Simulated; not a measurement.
Stackings of close-packed layers of MgSe (tetrahedral net, letters for double layers), each relaxed to a stress under 0.05 GPa; h and k mark layers whose two neighbours have the same or different letters; energies count from the stacking AB (P6_3mc).

These are results of DFT PBE, scalar-relativistic, plane waves, PAW, not measurements.

Cutoff 420 eV, Gaussian smearing of 0.02 eV, energies at zero smearing, symmetry of each start kept, no spin polarisation.

```json
{"start": "ABC (kkk)", "atoms": "6", "k mesh": "6×6×3", "excess energy (meV/atom)": "5.2", "spacing of like layers (Å)": "3.461", "a (Å)": "4.240", "gap on the mesh (eV)": "2.54"}
{"start": "ABCB (hkhk)", "atoms": "8", "k mesh": "6×6×2", "excess energy (meV/atom)": "2.7", "spacing of like layers (Å)": "3.448", "a (Å)": "4.248", "gap on the mesh (eV)": "2.55"}
{"start": "ABCACB (hkkhkk)", "atoms": "12", "k mesh": "6×6×2", "excess energy (meV/atom)": "3.6", "spacing of like layers (Å)": "3.453", "a (Å)": "4.245", "gap on the mesh (eV)": "2.55"}
{"start": "ABACBCACB (hhkkhkhkk)", "atoms": "18", "k mesh": "6×6×1", "excess energy (meV/atom)": "3.0", "spacing of like layers (Å)": "3.450", "a (Å)": "4.246", "gap on the mesh (eV)": "2.55"}
{"start": "ABCAC (kkkhh)", "atoms": "10", "k mesh": "6×6×2", "excess energy (meV/atom)": "3.2", "spacing of like layers (Å)": "3.451", "a (Å)": "4.246", "gap on the mesh (eV)": "2.55"}
{"start": "ABABCBCB (hhhkhhhk)", "atoms": "16", "k mesh": "6×6×1", "excess energy (meV/atom)": "1.4", "spacing of like layers (Å)": "3.440", "a (Å)": "4.253", "gap on the mesh (eV)": "2.55"}
```

An odd mesh misses points on the zone edge, so a gap read on it can be too wide.

The reference crystal is the wurtzite form of MgSe, which isn't its usual structure.

Cost: 6 runs of about 15 core-minutes in all, on AMD EPYC 7R43 (Zen 3) (shared hosts).